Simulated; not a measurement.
**Equilibrium volume of Au by functional**

Space group Fm-3m (No. 225). a = 4.157 Å, b = 4.157 Å, c = 4.157 Å, α = 90.00°, β = 90.00°, γ = 90.00°
| atom | site | symmetry | x | y | z |
| --- | --- | --- | --- | --- | --- |
| Au | 4a | m-3m | 0.0000 | 0.0000 | 0.0000 |

The runs use the primitive cell with vectors (0.000, 2.078, 2.078), (2.078, 0.000, 2.078), (2.078, 2.078, 0.000) Å, to which the k mesh refers.

The structure comes from a relaxation in the same program, started in the fcc type, and has space group Fm-3m. Whether it is a known phase or the ground state wasn't checked.

Spin–orbit coupling is left out, though it moves levels of the heavy atoms by tenths of an eV or more.

All-electron LAPW, scalar-relativistic.

Numerical set-up: a Γ-centred 14×14×14 k mesh, Fermi–Dirac smearing of 0.03 eV, basis error target 1 meV/atom, no spin polarisation.

With PBE, a Birch–Murnaghan fit over five volumes gives V0 = 17.95 Å³/atom, B0 = 139.6 GPa and B0′ = 6.44. At the listed cell (17.95 Å³/atom) the functionals give these pressures:

| functional | P (GPa) |
| --- | --- |
| PBE | 0.00 |
| LDA | -12.40 |
| PBEsol | -8.13 |
| r²SCAN | -3.37 |

(1) Taking the stiffness at this cell, B = B0 + B0′P = 139.6 GPa, to hold for all functionals, estimate each one's zero-pressure volume for this shape.

(2) A second LDA run at V/V(cell) = 0.96 gives -6.79 GPa. Use both LDA points to improve its estimate.

## Answers

(1) Murnaghan's form from the cell, V0 = V (1 − B0′P/B)^(−1/B0′), gives LDA 16.74, PBEsol 17.09, r²SCAN 17.55 Å³/atom, against 17.95 for PBE; in length, LDA -2.3 %, PBEsol -1.6 %, r²SCAN -0.7 % from PBE. Each functional's own stiffness differs, by 20 to 30 % at times, and the shifts of volume are uncertain by as much.

(2) The mean modulus over that step is −ΔP/Δln V = 137 GPa. A Murnaghan curve with the same B0′ through both points has B0 = 200 GPa and V0 = 16.59 Å³/atom, which replaces the first estimate of 16.74.

Time and hardware: 9 timed runs behind this took 3.9 to 14 s of wall time each (median 11 s), on one thread of AMD EPYC 9B45 (Zen 5), where recorded. Launch command: `dft run input.yaml --threads 1 --pin off --max-ram 2048MiB --backend cpu --events-out ev --progress --plain --runs-dir out`. Some hosts were shared, so the times are rough. The program was a development build.
